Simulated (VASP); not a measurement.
This VASP 6.6.1 run on LiYHg needs a look.

Contents of INCAR:

```
SYSTEM = LiYHg
PREC = Accurate
ENCUT = 520
EDIFF = 1E-6
ISMEAR = -1
SIGMA = 0.05
LREAL = .FALSE.
LASPH = .TRUE.
NELM = 76
ALGO = Damped
ISIF = 2
LWAVE = .FALSE.
LCHARG = .FALSE.
GGA = PE
TIME = 4.0
```

File KPOINTS:

```
regular mesh
0
G
  6 6 5
  0 0 0
```

File POSCAR:

```
LiYHg
1.0
    4.2179400000      0.0000000000      0.0000000000
    0.0000000000      4.2179400000      0.0000000000
    0.0000000000      0.0000000000      5.0410464000
Li Y Hg
1 1 1
Direct
    0.5000000000      0.5000000000      0.5000000000
    0.0000000000      0.0000000000      0.0000000000
    0.5000000000      0.5000000000      0.0000000000
```

Potentials or basis: VASP PAW PBE potentials, release 64 (Li_sv, Y_sv, Hg).

The run is started by

```sh
$ cat potpaw_PBE.64/Li_sv/POTCAR potpaw_PBE.64/Y_sv/POTCAR potpaw_PBE.64/Hg/POTCAR > POTCAR
$ mpirun -np 1 vasp_std > vasp.out
```

OUTCAR:

```text
SYSTEM = LiYHg
   PREC = Accurate
   ENCUT = 520
   EDIFF = 1E-6
   ISMEAR = -1
   LREAL = .FALSE.
   LASPH = .TRUE.
   NELM = 76
   ISIF = 2
   GGA = PE

 ion  position               nearest neighbor table
   1  0.500  0.500  0.500-   3 2.52   3 2.52
   2  0.000  0.000  0.000-   3 2.98   3 2.98   3 2.98   3 2.98
   3  0.500  0.500  0.000-   1 2.52   1 2.52   2 2.98   2 2.98   2 2.98   2 2.98

  LATTYP: Found a simple tetragonal cell.
[... 678 lines left out ...]
  Direction    XX          YY          ZZ          XY          YZ          ZX
  --------------------------------------------------------------------------------------
  -------------------------------------------------------------------------------------
  Total      148.3027489    148.3027489    136.8357201      0.0000000     -0.0000000      0.0000000
  in kB     2649.3436403   2649.3436403   2444.4917408      0.0000000     -0.0000000      0.0000000
  external PRESSURE =    2581.0596738 kB  Pullay stress =       0.0000000 kB

 VOLUME and BASIS-vectors are now :
 -----------------------------------------------------------------------------
  energy-cutoff  :      520.00
  volume of cell :       89.69
      direct lattice vectors                 reciprocal lattice vectors
     4.217940000  0.000000000  0.000000000     0.237082557  0.000000000  0.000000000
     0.000000000  4.217940000  0.000000000     0.000000000  0.237082557  0.000000000
     0.000000000  0.000000000  5.041046400     0.000000000  0.000000000  0.198371513

 POSITION                                       TOTAL-FORCE (eV/Angst)
 -----------------------------------------------------------------------------------
      2.10897      2.10897      2.52052         0.000000      0.000000      0.000000
      0.00000      0.00000      0.00000         0.000000      0.000000      0.000000
      2.10897      2.10897      0.00000         0.000000      0.000000      0.000000
 -----------------------------------------------------------------------------------
    total drift:                                0.000000     -0.000000     -0.000000

  FREE ENERGIE OF THE ION-ELECTRON SYSTEM (eV)
  ---------------------------------------------------
  free  energy   TOTEN  =       331.4317795627 eV

  energy  without entropy=      331.4342788723  energy(sigma->0) =      331.43302922
```

On the terminal:

```text
POSCAR found type information on POSCAR LiY Hg
[... 26 lines left out ...]
 -----------------------------------------------------------------------------
```

How did it end, and where is the flaw?

The calculation stopped without meeting its thresholds. The input holds a flaw that was put in on purpose: damping step far too long (ALGO = Damped; TIME = 4).

The PBE single point behind this (3 atoms in its input) lasted 58 s of wall time on one MPI rank of Intel Xeon 6975P-C (Granite Rapids). The host was shared with other jobs.
